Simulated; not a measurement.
Level of theory: DFT PBE, scalar-relativistic, plane waves, PAW. All cells share a 420 eV cutoff and Γ-centred k meshes spaced at most about 0.3 Å⁻¹ (about 0.25 or finer for metals, 2π included). No spin polarisation.

All energies are static (0 K, no zero-point motion).

Two forms of ScTa₃F were relaxed alike.

1.

```
Sc Ta F
1.0
     4.05333    0.00000    0.00000
     0.00000    4.05333    0.00000
     0.00000    0.00000    5.61267
Sc Ta F
1 3 1
Cartesian
  0.0000 0.0000 0.2036
  0.0000 2.0267 2.6046
  2.0267 0.0000 2.6046
  2.0267 2.0267 0.5894
  2.0267 2.0267 3.9469
```

2.

```
Sc Ta F
1.0
     2.90090   -3.56244    0.00000
     2.90090    3.56244    0.00000
     0.00000    0.00000    4.64532
Sc Ta F
1 3 1
Cartesian
  2.9009 0.0000 0.0000
  2.9009 -2.1353 2.3227
  2.9009 2.1353 2.3227
  0.0000 0.0000 0.0000
  2.9009 0.0000 2.3227
```

Task: Which form is favoured at zero pressure, and by what margin per atom?

Result: Cell 1 is lower, by 193 meV/atom. Cell 1 has space group P4mm (No. 99), 18.4 Å³/atom and no gap on its mesh; cell 2 has space group Cmmm (No. 65), 19.2 Å³/atom and no gap. Counting Sc or Ta atoms around F (for each partner element, those within 1.25 times its shortest distance or 1.15 times the sum of covalent radii, where it is the nearest in units of that sum or under 1.3), cell 1 has F 5 and cell 2 has F 4. The denser one is the lower, and pressure would at first widen the difference. Both come from invented guesses. The lowest form computed isn't among them: it has space group P4/mmm (No. 123), 16.9 Å³/atom and lies 0.54 eV/atom below the best shown.

These runs have no spin–orbit coupling, which can matter for Ta. A magnetic state wasn't ruled out in cells without spin, among them P4mm, Cmmm. Cells relaxed within their symmetry can be saddle points. Some candidate types were left out of the draw beforehand, so a known form may be missing.
